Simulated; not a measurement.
This is a single-point calculation with the program on ZrSe₂ as a 1T monolayer; the level of theory is HSE06. The cell was relaxed with r2SCAN and then strained (uniaxial +4.0 % along x, other directions held), with the atoms relaxed again with r2SCAN; k points keep the names of the unstrained zone.

```yaml
crystal:
  lattice:
    - [3.9637463635, 0.0, 0.0]
    - [-1.9818731818, 3.3006779279, 0.0]
    - [0.0, 0.0, 30.8140443112]
  atoms:
    - { symbol: Zr, position: [0.0, 0.0, 0.2920746108] }
    - { symbol: Se, position: [0.3360135451, 0.6720270903, 0.3415717139] }
    - { symbol: Se, position: [0.6639864549, 0.3279729097, 0.2425775077] }
  periodic: [true, true, false]
kpoints:
  mp_grid: { grid: [6, 6, 1] }
  band_path:
    path: [[0.0, 0.0, 0.0], [0.5, 0.0, 0.0], [0.3333333333, 0.3333333333, 0.0]]
    npoints: 1
hamiltonian:
  xc: hse06
scf:
  occupations: { method: fixed }
  n_extra_bands: 4
output:
  forces: true
  stress: true
  eigenvalues: true
```

In the abridged output below, numbers in square brackets stand for lines, or ends of lines, that were taken out.
```
Functional definition: HSE06
Crystal: 3 atoms, lattice volume = 403.142 Å³
Basis set: ecut = 420 eV, 7943 PW (Γ)
Bands: 26, of which v1, the nominal top of the filled ones, is band 22 counted from 1 (21 counted from 0)
Symmetry: 4 space group operations
Space group: C2/m (ITA 12)
k-points: 13 of 36
Exchange kernel: α = 0.2500, screened, ω = 0.2079 Å⁻¹, Wigner–Seitz truncation, v(0) = 1046.6980 eV·Å³, q-mesh 6×6×1
hybrid outer 1: dexx = +1.684e-2 eV, tail = 1.20e-4 eV
hybrid outer 2: dexx = +1.104e-6 eV, tail = 3.24e-8 eV, Δε = 1.17e-3 eV, ΔF = 1.12e-2 eV/Å
hybrid outer 3: dexx = +5.688e-10 eV, tail = 8.00e-10 eV, Δε = 4.96e-5 eV, ΔF = 1.04e-4 eV/Å
Free energy (F): -15131.604939 eV
[1]
--- Per-component energies (eV) ---
  E_band       = -1652.079940
  E_kinetic    = 565.682064
  E_local      = -87442.736987
  E_nonlocal   = -1116.942247
  E_hartree    = 43243.138977
  E_xc         = -297.248628
  E_vxc        = -309.315501
  E_exx        = -167.875461
  E_paw        = -6681.488211
  E_vpaw       = 500.705273
  E_ewald      = 36768.402788
  E_core_change = -2.536059
--- Forces (eV/Å), atoms counted from 1 ---
  atom   1  Zr      0.00000      0.00000      0.00000
  atom   2  Se      0.00000    -0.00125    -0.06616
  atom   3  Se      0.00000      0.00125      0.06616
--- 2D stress c σ (N/m, compression-positive) ---
       -2.921773       0.000000       0.000000
        0.000000      -0.946162       0.000000
        0.000000       0.000000       0.000000
  P = ½ c Tr σ = -1.9340 N/m
--- Band table (eV; the first three rows and the last of 13) ---
[2]
```

The rows of the band table are 0: (0, 0, 0) = Γ, 1: (0, 1/6, 0), 2: (0, 1/3, 0), 12: (-1/2, 1/6, 0).

Q: What stood in the gaps? They hold the Fermi energy and the band table.

A:
```
[1]
Fermi energy:    -6.291279 eV
[2]
  k-point 0: bands = […, -10.4913, -9.3313, -9.1242, -7.2553, -6.5050, -6.2913, -4.5649, -4.3163, -3.5547, -0.9676]
  k-point 1: bands = […, -10.1626, -9.6387, -9.2050, -7.8640, -7.1944, -6.8310, -4.3493, -3.7700, -3.1503, -1.8164]
  k-point 2: bands = […, -10.3444, -9.8056, -9.1082, -8.9872, -7.7618, -7.2875, -4.6943, -3.0763, -2.7219, -1.2098]
  k-point 12: bands = […, -10.5752, -9.8532, -8.9603, -8.7728, -8.4185, -7.7327, -4.1285, -3.0829, -2.9307, -1.3536]
```
Only the leading digits can be foreseen; the rest is this run's record.

With HSE06 the valence top lies at Γ and the conduction bottom at M, 1.38 eV higher; the smallest vertical gap, at Γ, is 1.73 eV. With the atoms held, the mean in-plane stress is -1.9 N/m (compression positive). The stress of a hybrid is loosely converged here. The largest force is 0.07 eV/Å.

Q: What wall time did it need on 1 × NVIDIA H100 80GB HBM3 with 2 threads of AMD EPYC 7R13 Processor (Zen 3), with other jobs on the host, and what peak of host memory did it reach?

A: About 63 s, with a peak of 4.5 GiB.

No spin polarisation. The prototype was imposed, so other structures may be more stable.

Spin-orbit coupling is left out.

The meshes of the hybrids are coarse, so their gaps aren't converged to the digits shown.
